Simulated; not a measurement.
## A Zn vacancy and an O vacancy, 8.14 Å apart on the ideal sites in wurtzite ZnO, 94 atoms, charge 0

All numbers come from an electronic-structure code (PAW, plane waves, no spin–orbit coupling) at the single k point (¼, ¼, ¼) without its symmetry partners. The atoms were relaxed with PBEsol in a fixed cell; other functionals are single points on those atoms unless said otherwise. The valence top and gap of the host come from its small cell on a dense mesh, with the band extrema sought between the mesh points, lined up by the mean potential, PBEsol gap 0.70 eV, HSE06 gap 2.53 eV.

Cell: a = 9.690 Å, b = 11.189 Å, c = 10.429 Å, α = 90.00°, β = 90.00°, γ = 90.00°.

Nearest atoms after relaxation, from the placed atom (for vacancies from the middle of the vacant sites): Zn at 0.97 Å, O at 0.98 Å, O at 2.46 Å, Zn at 2.47 Å, O at 2.48 Å, Zn at 2.48 Å, Zn at 2.48 Å, O at 2.49 Å.

Chemical potentials μ are those of reference phases of the elements at zero temperature by the same functional (the usual solids, diamond for C, grey Sn, and the molecules H2, N2, O2, F2, Cl2, Br2 and S8).

| functional | E(defect) − E(host) − Σ nμ + q·E_VBM (eV) | monopole (eV) | alignment (eV) | formation energy at E_F = VBM (eV) | moment (μB) | wall time, shared host |
| --- | --- | --- | --- | --- | --- | --- |
| PBEsol | 7.93 | 0.00 | 0.00 | 7.93 | 0 (no spin) | 8.8 s on NVIDIA GB200 (relaxation) |
| HSE06 | 8.50 | 0.00 | 0.00 | 8.50 | 0 (no spin) | 36 s on NVIDIA GB200 |

HSE06 one-electron levels near the gap (the ten most localised at most), from the host's valence top:

| level (eV) | spin | filling | atoms sharing it | element of the atom with most weight |
| --- | --- | --- | --- | --- |
| -0.29 | both | 2.00 | 22.8 | O |
| -0.28 | both | 2.00 | 24.7 | O |
| -0.23 | both | 2.00 | 29.7 | spread |
| -0.20 | both | 2.00 | 20.9 | O |
| -0.08 | both | 2.00 | 14.5 | O |
| -0.07 | both | 2.00 | 29.9 | spread |
| -0.04 | both | 2.00 | 28.8 | spread |
| 0.21 | both | 2.00 | 5.6 | O |
| 0.29 | both | 2.00 | 6.4 | O |
| 0.45 | both | 2.00 | 6.2 | O |

All elements are taken at their own reference at once; growth conditions shift these energies, within the limits that competing phases set.

One k point and a cell of this size can leave errors of several tenths of an eV in such numbers.
